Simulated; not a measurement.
Level of theory: DFT PBE, scalar-relativistic, plane waves, PAW, and for the lanthanide a 4f-in-core norm-conserving potential. All cells share a 690 eV cutoff and Γ-centred k meshes spaced about 0.3 Å⁻¹ or finer (0.25 for metals, 2π included). No spin polarisation.

Temperature and zero-point effects are left out.

Two relaxed structures of TmHOs:

1. Space group P4/mmm (No. 123), tetragonal, a = 3.409 Å, c = 3.551 Å. Tm has 4 H at 2.41 Å, 8 Os at 2.99 Å and 6 Tm at 3.41–3.55 Å; around H lie 2 Os at 1.78 Å and 4 Tm at 2.41 Å; around Os lie 2 H at 1.78 Å and 8 Tm at 2.99 Å.

2. Space group P4/nmm (No. 129), tetragonal, a = 3.613 Å, c = 7.366 Å. Tm has 4 H at 2.24 Å, 4 Os at 2.97 Å and 8 Tm at 3.61–3.68 Å; around H lie 4 Tm at 2.24 Å and 4 H at 2.56 Å; Os is surrounded by 4 Os at 2.56 Å and 4 Tm at 2.97 Å.

Problem. Which would you expect to be lower, and how large is the difference?

Solution. Cell 1 is lower, by 140 meV/atom. Cell 1 has space group P4/mmm (No. 123), 13.8 Å³/atom and no gap on its mesh; cell 2 has space group P4/nmm (No. 129), 16.0 Å³/atom and no gap. Counting H atoms around Os and Tm (those within 1.25 times the shortest such distance or 1.15 times the sum of covalent radii; a plus sign parts nearer from farther groups; the shortest distance is added where it is long for a bond), cell 1 has Tm 4, Os 2 and cell 2 has Tm 4, Os 2+8 from 3.7 Å. The denser one is the lower, and pressure would at first widen the difference. Both come from trial cells of a structure search.

These runs have no spin–orbit coupling, which can matter for Os. With hydrogen, zero-point motion can shift such differences by 10 meV/atom or more. Trial moments fell under 0.15 μB along the way in P4/mmm and P4/nmm; another start might hold them. With atoms moved at random, cell 1 came back. Cell 2 had no clear such test and can be a saddle point.

The lanthanide is trivalent by construction, without f bands, f moments or other valences.

Wall-clock times, where recorded: PBE single point (2 runs, 3 to 6 atoms), 18 to 91 s each on one thread; PBE cell relaxation (2 runs, 3 to 6 atoms), 2.2 to 3 min each on one thread; PBE phonon run, 13 min on 3 threads. They ran on Intel Xeon at 2.5 GHz (Skylake/Cascade Lake). Launch command of the longest: `dft run input.yaml --threads 3 --pin off --max-ram 8448MiB --backend cpu --events-out ev --progress --plain --runs-dir out`. This isn't a like-for-like benchmark. The hosts were shared, so the times are rough. The program was a development build.
